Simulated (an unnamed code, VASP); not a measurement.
# Sb: VASP beside the unnamed code

```
Sb
1.0
     4.24035    0.00000    0.00000
    -2.12018    3.67225    0.00000
     0.00000    0.00000    6.61993
Sb
3
Direct
  0.66667 0.33333 0.71650
  0.66667 0.33333 0.28350
  0.00000 0.00000 0.00000
```

Alike in both runs: task relaxation of cell and atoms; functional PBE; k mesh 12 × 12 × 8; occupations gaussian, width 0.1 eV; no spin polarisation.

|  | VASP | unnamed code |
| --- | --- | --- |
| version | VASP 6.6.1 | unnamed code |
| potentials or method | VASP PAW PBE potentials, release 64 (Sb) | scalar-relativistic, plane waves, PAW |
| plane-wave cutoff (eV) | 600 | 420 |
| valence electrons in the cell | 15 | 45 |

|  | VASP | unnamed code | unnamed code less VASP |
| --- | --- | --- | --- |
| gap on the k mesh at the Fermi level, each at its own relaxed structure (eV) | none | none | - |
| relaxed volume (Å³/atom) | 34.01 | 34.04 | +0.034 |
| relaxed cell length with the largest relative difference (Å) | 4.181 | 4.185 | +0.0041 |
| energy change over the relaxation (meV/atom) | -2 | -2 | +0.1 |

A gap of «none» marks a metal or a gap that the smearing closes. The two sets of potentials don't hold the same shells in valence.

Spin-orbit coupling is left out, which matters for the levels of Sb.

How long it took:

- unnamed code: 124 s of wall time on 1 thread of an Intel Xeon, started by `dft run input.yaml --threads 1 --pin off --max-ram 2560MiB --backend cpu --events-out ev --progress --plain --runs-dir out`.

Each time is that of a single run on a host shared with other jobs, which can slow it. The unnamed code's time covers its whole relaxation, of 6 steps. The unnamed code was a development build.
